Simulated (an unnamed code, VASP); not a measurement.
# In2SbAs: VASP beside the unnamed code

File POSCAR:

```
In2SbAs
1.0
    4.4824182406      0.0000000000      0.0000000000
    0.0000000000      4.4824182406      0.0000000000
    0.0000000000      0.0000000000      6.4357179593
As In Sb
1 2 1
Direct
    0.0000000000      0.0000000000      0.0000000000
    0.0000000000      0.5000000000      0.7665708775
    0.5000000000      0.0000000000      0.2334291225
    0.5000000000      0.5000000000      0.5000000000
```

File INCAR.step1:

```
ALGO = Normal
EDIFF = 1E-4
ENCUT = 520
GGA = PE
ISMEAR = -1
LASPH = True
LCHARG = False
LREAL = False
LWAVE = True
NBANDS = 26
NELM = 100
PREC = Accurate
SIGMA = 0.02
```

INCAR.step2

```
ALGO = Normal
EDIFF = 1E-6
ENCUT = 520
ISIF = 2
ISMEAR = -1
ISTART = 1
LASPH = True
LCHARG = False
LMIXTAU = True
LREAL = False
LWAVE = False
METAGGA = R2SCAN
NBANDS = 26
NELM = 100
PREC = Accurate
SIGMA = 0.02
```

File KPOINTS:

```
k-points
0
Gamma
  6 6 4
```

Input for the unnamed code:

```yaml
crystal:
  lattice:
    - [4.4824182406, 0.0, 0.0]
    - [0.0, 4.4824182406, 0.0]
    - [0.0, 0.0, 6.4357179593]
  atoms:
    - { symbol: As, position: [0.0, 0.0, 0.0] }
    - { symbol: In, position: [0.0, 0.5, 0.7665708775] }
    - { symbol: Sb, position: [0.5, 0.5, 0.5] }
    - { symbol: In, position: [0.5, 0.0, 0.2334291225] }
kpoints:
  mp_grid: { grid: [6, 6, 4] }
  band_path:
    path:
      - [0.0, 0.0, 0.0]
      - [0.0, 0.5, 0.0]
      - [0.5, 0.5, 0.0]
      - [0.0, 0.0, 0.5]
      - [0.0, 0.5, 0.5]
      - [0.5, 0.5, 0.5]
    npoints: 1
hamiltonian:
  xc: r2scan
scf:
  occupations: { method: fermi_dirac, width: 0.02 }
  n_extra_bands: 5
output:
  forces: true
  stress: true
  eigenvalues: true
```

Change from the starting cell: uniaxial_z strain +1.6%.

Alike in both runs: task single point; functional r2SCAN; k mesh 6 × 6 × 4; occupations fermi-dirac, width 0.02 eV; no spin polarisation.

|  | VASP | unnamed code |
| --- | --- | --- |
| version | VASP 6.6.1 | unnamed code |
| potentials or method | VASP PAW PBE potentials, release 64 (As, In_d, Sb) | plane waves, PAW |
| plane-wave cutoff (eV) | 520 | 500 |
| valence electrons in the cell | 36 | 56 |

```tsv
	VASP	unnamed code	unnamed code less VASP
pressure (GPa)	-0.8	-0.8	-0.01
largest component of the traceless stress (GPa)	0.37	0.37	+0.002
```

The two sets of potentials don't hold the same shells in valence.

Caveats: the PAW data sets were made with another functional, which shifts forces and pressure a little (VASP). The runs have no spin-orbit coupling, so splittings on Sb are missing.
